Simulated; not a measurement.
All numbers below come from DFT PBE, scalar-relativistic, plane waves, PAW, and for the lanthanide a 4f-in-core norm-conserving potential. All cells share a 660 eV cutoff and Γ-centred k meshes spaced at most about 0.3 Å⁻¹ (about 0.25 or finer for metals, 2π included). No spin polarisation.

Each guess is relaxed in cell and atoms at zero pressure, on a coarse mesh first where it starts far from rest and then on a converged one. The steps can't lower the symmetry of the start, but it can rise. Energies are static (0 K, no zero-point motion).

This guess for NdAs isn't its lowest structure:

```xyz
2
Lattice="0.0000 2.9037 2.9037 2.9037 0.0000 2.9037 2.9037 2.9037 0.0000" Properties=species:S:1:pos:R:3 pbc="T T T"
Nd    0.0000    0.0000    0.0000
As    4.3555    4.3555    4.3555
```

Problem. What does it relax into?

Solution. F-43m at 24.5 Å³/atom → F-43m (zinc blende type) at 37.2 Å³/atom. Conventional cell: a = 6.676 Å. Nd is surrounded by 4 As at 2.89 Å; As has 4 Nd at 2.89 Å.

```cif
data_structure
_symmetry_space_group_name_H-M 'F-43m'
_symmetry_Int_Tables_number 216
_cell_length_a 6.6765
_cell_length_b 6.6765
_cell_length_c 6.6765
_cell_angle_alpha 90.000
_cell_angle_beta 90.000
_cell_angle_gamma 90.000
_cell_volume 297.61
loop_
_atom_site_label
_atom_site_type_symbol
_atom_site_symmetry_multiplicity
_atom_site_Wyckoff_symbol
_atom_site_fract_x
_atom_site_fract_y
_atom_site_fract_z
_atom_site_occupancy
Nd1 Nd 4 a 0.00000 0.00000 0.00000 1
As1 As 4 c 0.25000 0.25000 0.25000 1
```

Problem. How far does this end lie above the lowest form of NdAs relaxed in the same way, and what is that form?

Solution. It lies 0.52 eV/atom above the lowest of the 7 forms computed, a structure that the Crystallography Open Database (COD) lists, of the rock salt type. Space group Fm-3m (No. 225), cubic, a = 6.028 Å. Nd has 6 As at 3.01 Å; around As lie 6 Nd at 3.01 Å. That form has 27.4 Å³/atom and no gap on its mesh; the guess's end has 1.37 eV. Counting As atoms around Nd (those within 1.25 times the shortest such distance or 1.15 times the sum of covalent radii, 1.27 where that leaves under three), the guess's end has Nd 4 and the lowest form has Nd 6.

Kohn–Sham gaps at this level usually fall short of measured ones. Some structure types and database cells were kept out of the candidates from the start, so a known form may be missing.

The lanthanide is trivalent by construction, without f bands, f moments or other valences.
